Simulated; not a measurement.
The calculation used an electronic-structure code, DFT PBE, scalar-relativistic, plane waves, PAW. Cutoff 420 eV, Γ-centred meshes of about 0.25 Å⁻¹ or finer for metals and 0.3 Å⁻¹ for insulators (2π included), Gaussian smearing. No spin polarisation.

These are static total energies at zero pressure.

Two forms of Cd₂SbO₂ were relaxed alike.

A.

```cif
data_structure
_symmetry_space_group_name_H-M 'Immm'
_symmetry_Int_Tables_number 71
_cell_length_a 3.4225
_cell_length_b 5.1464
_cell_length_c 9.5500
_cell_angle_alpha 90.000
_cell_angle_beta 90.000
_cell_angle_gamma 90.000
_cell_volume 168.21
loop_
_atom_site_label
_atom_site_type_symbol
_atom_site_symmetry_multiplicity
_atom_site_Wyckoff_symbol
_atom_site_fract_x
_atom_site_fract_y
_atom_site_fract_z
_atom_site_occupancy
Cd1 Cd 4 j 0.00000 0.50000 0.64798 1
Sb1 Sb 2 d 0.00000 0.50000 0.00000 1
O1 O 4 i 0.00000 0.00000 0.67814 1
```

B.

```cif
data_structure
_symmetry_space_group_name_H-M 'Amm2'
_symmetry_Int_Tables_number 38
_cell_length_a 3.2444
_cell_length_b 8.0674
_cell_length_c 6.7581
_cell_angle_alpha 90.000
_cell_angle_beta 90.000
_cell_angle_gamma 90.000
_cell_volume 176.88
loop_
_atom_site_label
_atom_site_type_symbol
_atom_site_symmetry_multiplicity
_atom_site_Wyckoff_symbol
_atom_site_fract_x
_atom_site_fract_y
_atom_site_fract_z
_atom_site_occupancy
Cd1 Cd 4 e 0.50000 0.68243 0.47071 1
Sb1 Sb 2 a 0.00000 0.00000 0.45676 1
O1 O 2 a 0.00000 0.00000 0.11840 1
O2 O 2 b 0.50000 0.00000 0.71813 1
```

Question: Which form is favoured at zero pressure, and by what margin per atom?

Answer: They are level within the accuracy (2 meV/atom apart, with A the lower in these runs). A has space group Immm (No. 71), 16.8 Å³/atom and no gap on its mesh; B has space group Amm2 (No. 38), 17.7 Å³/atom and no gap. Counting O atoms around Cd and Sb (those within 1.25 times the shortest such distance or 1.15 times the sum of covalent radii), A has Cd 4, Sb 4 and B has Cd 3, Sb 3. In A, around Cd lie 2 O at 2.38 Å, 2 O at 2.59 Å and 1 Cd at 2.83 Å; around Sb lie 4 O at 2.41 Å; around O lie 2 Cd at 2.38 Å, 2 Sb at 2.41 Å and 2 Cd at 2.59 Å. In B, Cd is surrounded by 1 O at 2.25 Å, 2 O at 2.41 Å, 1 Cd at 2.94 Å and 2 Sb at 3.03 Å; around Sb lie 3 O at 2.29–2.40 Å and 4 Cd at 3.03 Å; O on its first site is surrounded by 1 Sb at 2.29 Å and 4 Cd at 2.41 Å; 1 more site not described. Both come from trial cells of a structure search, whose lowest cell (Pm, 18.4 Å³/atom) lies 164 meV/atom below the lower of the two.

The k mesh leaves some 4 meV/atom of noise in the energy of each metallic cell. These runs have no spin–orbit coupling, which can matter for Sb. In Immm, Amm2 an odd number of electrons in the primitive cell allows no gap without spin; a larger cell or a magnetic state could open one. Cells relaxed within their symmetry can be saddle points. Some candidate types were left out of the draw beforehand, so a known form may be missing.

Cost: 3 of the runs behind this (PBE cell relaxation; inputs of 5 to 10 atoms) took 85 s to 2.2 min of wall time each, on 1 to 4 threads of Intel Xeon 6975P-C (Granite Rapids). Launch command of the longest: `dft run input.yaml --threads 1 --pin off --max-ram 2560MiB --backend cpu --events-out ev --progress --plain --runs-dir out`. The hosts were shared, and the program was a development build.
